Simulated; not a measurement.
Space group F-43m (No. 216). a = 4.809 Å, b = 4.809 Å, c = 4.809 Å, α = 90.00°, β = 90.00°, γ = 90.00°
| atom | site | symmetry | x | y | z |
| --- | --- | --- | --- | --- | --- |
| B | 4d | -43m | 0.2500 | 0.2500 | 0.7500 |
| As | 4b | -43m | 0.5000 | 0.0000 | 0.0000 |

Equation of state of this BAs structure (not necessarily the ground state), with shape and atoms relaxed at each volume where symmetry leaves them free. The calculation used an electronic-structure code, DFT PBE, scalar-relativistic, plane waves, PAW.

Settings: cutoff 420 eV, Γ-centred mesh 10×10×10 on the computed 2-atom cell, Gaussian smearing of 0.02 eV; no spin polarisation.

```tsv
V (Å³/atom)	E − E(largest V) (meV/atom)	P (GPa)	gap on mesh (eV)
12.233	54.22	21.86	1.07
12.650	6.37	15.08	1.11
13.067	-25.15	9.28	1.14
13.484	-42.64	4.30	1.17
13.901	-48.14	0.03	1.20
14.318	-43.34	-3.63	1.23
14.735	-29.71	-6.76	1.26
15.291	0.00	-10.24	1.29
```

**Question.** Fit a third-order Birch–Murnaghan equation, E = E0 + (9V0B0/16)·[(x − 1)³B0' + (x − 1)²(6 − 4x)] with x = (V0/V)^(2/3), to E(V).

**Answer.** V0 = 13.90 Å³/atom, B0 = 131 GPa, B0' = 4.1.

The cell was reached from a generator's guess, though it ends in a space group that the Crystallography Open Database lists for this formula.

Timing: one of the runs behind this, the PBE cell relaxation (2 atoms in its input), took 4.1 s of wall time on one thread of Arm Neoverse V1, with a peak memory of 0.3 GiB. Command: `dft run input.yaml --threads 1 --pin off --max-ram 2560MiB --backend cpu --events-out ev --progress --plain --runs-dir out`. The host was shared, and the program was a development build.
